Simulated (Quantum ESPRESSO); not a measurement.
The system is GaF.

```
CELL_PARAMETERS angstrom
0.00000 2.57696 2.57696
2.57696 0.00000 2.57696
2.57696 2.57696 0.00000
ATOMIC_POSITIONS crystal
Ga 0.25000 0.25000 0.25000
F 0.00000 0.00000 0.00000
```

The cell was built by a generator and needn't be a form met in nature.

```yaml
Program: Quantum ESPRESSO 7.5
Task: phonons and Raman activities
Functional: PBEsol
Potentials_or_basis: GBRV 1.5 PBEsol
Cutoff: 762 eV
Density_cutoff: 6095 eV
k_mesh: 4 × 4 × 4, shifted
Occupations: fermi-dirac, width 0.05 eV
Spin: no spin polarisation
Mixing_beta: 0.5
Most_SCF_iterations: 120
SCF_threshold: 4e-10 Ry
```

The cell and the atoms were relaxed first, to 21.19 Å³/atom (a = 3.914 Å, b = 3.914 Å, c = 3.914 Å, α = 60.00°, β = 60.00°, γ = 60.00°), and the response was taken there.

The first run showed a gap, so the response started from a second, tighter run with fixed occupations.

The run gives a transverse optical frequency of 79 cm⁻¹, an electronic dielectric constant of 4.51 and Born charges of ±1.51 e.

Q: What are the longitudinal frequency and the static dielectric constant?

A: The longitudinal mode lies at 213 cm⁻¹, 134 cm⁻¹ over the transverse one, and the static constant is 32.82. The two agree with the Lyddane-Sachs-Teller relation: (213/79)² = 7.27 and 32.82/4.51 = 7.28.

Caveat: the volume moved by over 15 % at a fixed basis, so the end points are rough.

The Quantum ESPRESSO run behind this (2 atoms in its input) took 11 min of wall time on 4 MPI ranks of Arm Neoverse V2. The host was shared with other jobs.
